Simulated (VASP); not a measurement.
# C: forms and broadenings of the independent-particle spectrum

C, Fd-3m (no. 227), 2 atoms in the cell. PBE, independent-particle dielectric function; PAW potentials C (PBE set).

## Input

INCAR.step1:
```
SYSTEM = C
PREC     = Accurate       ! precision mode
ENCUT    = 460            ! plane-wave cutoff, eV
ISMEAR   = 0              ! smearing method
SIGMA    = 0.02           ! smearing width, eV
EDIFF    = 1E-8           ! SCF threshold, eV
LASPH    = .True.         ! aspherical terms in the spheres
KPAR     = 4            
LWAVE    = .False.        ! write WAVECAR
LCHARG   = .False.        ! write CHGCAR
LEPSILON = .True.         ! dielectric tensor by DFPT
```

INCAR.step2, as INCAR.step1 but for:
```
- LWAVE = .False.
- LEPSILON = .True.
+ LWAVE = .True.
+ NBANDS = 36
```

INCAR.step3, as INCAR.step2 but for:
```
- EDIFF = 1E-8
- LWAVE = .True.
+ EDIFF = 1E-7
+ LWAVE = .False.
+ LOPTICS = .True.
+ NEDOS = 2000
+ CSHIFT = 0.1
+ ALGO = None
+ NELM = 1
+ ISTART = 1
```

INCAR.step4, as INCAR.step3 but for:
```
+ LNABLA = .True.
```

INCAR.step5, as INCAR.step4 but for:
```
- LNABLA = .True.
+ LPEAD = .True.
+ IPEAD = 3
```

INCAR.step6, as INCAR.step5 but for:
```
- IPEAD = 3
+ IPEAD = 2
```

INCAR.step7 changes the same tag again: IPEAD = 4.

INCAR.step8, as INCAR.step7 but for:
```
- CSHIFT = 0.1
- LPEAD = .True.
- IPEAD = 4
+ CSHIFT = 0.05
```

INCAR.step9, as INCAR.step8 but for:
```
- CSHIFT = 0.05
+ CSHIFT = 0.03
```

INCAR.step10 changes the same tag again: CSHIFT = 0.5.

INCAR.step11, as INCAR.step10 but for:
```
- ISMEAR = 0
- CSHIFT = 0.5
+ ISMEAR = -5
+ CSHIFT = 0.1
```

INCAR.step12, as INCAR.step11 but for:
```
- ISMEAR = -5
- SIGMA = 0.02
+ ISMEAR = 0
+ SIGMA = 0.2
```

INCAR.step13, as INCAR.step12 but for:
```
- SIGMA = 0.2
+ SIGMA = 0.02
+ OMEGAMAX = 12
```

INCAR.step14, as INCAR.step13 but for:
```
- OMEGAMAX = 12
+ OMEGAMAX = 60
```

KPOINTS:
```
k-points
0
Gamma
  12 12 12
```

POSCAR:
```
C
1.0
    0.0000000000      1.7833700000      1.7833700000
    1.7833700000      0.0000000000      1.7833700000
    1.7833700000      1.7833700000      0.0000000000
C
2
Direct
    0.7500000000      0.7500000000      0.7500000000
    0.5000000000      0.5000000000      0.5000000000
```

Commands (each step's output is kept before the next begins):
```
cat potpaw_PBE.64/C/POTCAR > POTCAR
cp INCAR.step1 INCAR
mpirun -np 4 vasp_std > vasp.out
rm WAVECAR CHG
cp INCAR.step2 INCAR
mpirun -np 4 vasp_std > vasp.out
cp INCAR.step3 INCAR
mpirun -np 4 vasp_std > vasp.out
cp INCAR.step4 INCAR
mpirun -np 4 vasp_std > vasp.out
cp INCAR.step5 INCAR
mpirun -np 4 vasp_std > vasp.out
cp INCAR.step6 INCAR
mpirun -np 4 vasp_std > vasp.out
cp INCAR.step7 INCAR
mpirun -np 4 vasp_std > vasp.out
cp INCAR.step8 INCAR
mpirun -np 4 vasp_std > vasp.out
cp INCAR.step9 INCAR
mpirun -np 4 vasp_std > vasp.out
cp INCAR.step10 INCAR
mpirun -np 4 vasp_std > vasp.out
cp INCAR.step11 INCAR
mpirun -np 4 vasp_std > vasp.out
cp INCAR.step12 INCAR
mpirun -np 4 vasp_std > vasp.out
cp INCAR.step13 INCAR
mpirun -np 4 vasp_std > vasp.out
cp INCAR.step14 INCAR
mpirun -np 4 vasp_std > vasp.out
```

## Result

- Direct gap on the mesh (eV): 5.59
- Gap on the mesh (eV): 4.15
- Bands: 36

One ground state, settings moved in the last step alone:

| Settings | ε at zero frequency | Mean energy of the absorption, weighted by Im ε (eV) | Time (s) |
|---|---|---|---|
| longitudinal form, CSHIFT 0.1 | 5.95 | 11.87 | 2 |
| transversal form (LNABLA) | 5.67 | 11.89 | 2 |
| finite differences (LPEAD), order 3 | 5.95 | 11.88 | 3 |
| finite differences (LPEAD), order 2 | 5.94 | 11.90 | 2 |
| finite differences (LPEAD), order 4 | 5.95 | 11.87 | 3 |
| CSHIFT 0.5 | 5.94 | 11.83 | 1 |
| tetrahedron method | 5.87 | 12.07 | 2 |
| SIGMA 0.2 | 5.95 | 11.87 | 2 |
| OMEGAMAX 12, which cuts the spectrum short | 4.01 | – | 1 |
| OMEGAMAX 60 | 5.94 | 11.87 | 2 |

The mean energy covers the spectrum up to 20 eV.

On the same mesh, density-functional perturbation theory with local fields gives ε = 5.85.

Limits: The 12×12×12 mesh is coarse for a spectrum: peaks stand apart that a denser mesh merges.

VASP 6.6.1 took 42 s on 4 cores (Intel Xeon Platinum 8488C (Sapphire Rapids)), a shared host.
